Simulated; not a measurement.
Free-standing sheet of GaBiH₂ (a trial structure of the chair type), relaxed with PBE+D3(BJ):

```
CELL_PARAMETERS angstrom
4.53728 0.00000 0.00000
-2.26864 3.92940 0.00000
0.00000 0.00000 32.00000
ATOMIC_POSITIONS crystal
Ga 0.33333 0.66667 0.51243
Bi 0.66667 0.33333 0.48694
H 0.33333 0.66667 0.56156
H 0.66667 0.33333 0.43096
```

Theory: DFT PBE+D3(BJ), scalar-relativistic, plane waves, PAW. Settings: cutoff 420 eV, Γ-centred mesh 9×9×1 on the computed 4-atom cell, Gaussian smearing of 0.02 eV; no spin polarisation. No periodic images along c.

| Item | Value |
| --- | --- |
| Band gap on the sampled k points | 0.31 eV |
| Least direct gap | 0.31 eV (the gap is direct) |
| Ionisation potential from the Kohn-Sham band edge | 5.25 eV (top face), 4.79 eV (bottom face) |
| Electron affinity from the Kohn-Sham band edge | 4.94 eV (top face), 4.48 eV (bottom face) |

Problem. What does PBE+D3(BJ) with spin-orbit coupling give at the same atoms (9×9×1 mesh, 420 eV)?

Solution. Band gap on the sampled k points 0.18 eV; least direct gap 0.18 eV (the gap is direct); ionisation potential from the Kohn-Sham band edge 4.89 eV (top face), 4.43 eV (bottom face); electron affinity from the Kohn-Sham band edge 4.71 eV (top face), 4.25 eV (bottom face).

Gaps are read on the k points sampled, so a band crossing between them can be missed.

Wall-clock times with 4 atoms in the input: PBE+D3(BJ) cell relaxation, 92 s; PBE+D3(BJ) single point with spin-orbit coupling, 3.5 min. They ran on one thread (processor not recorded). Each time covers all that its run computed. The program was a development build.
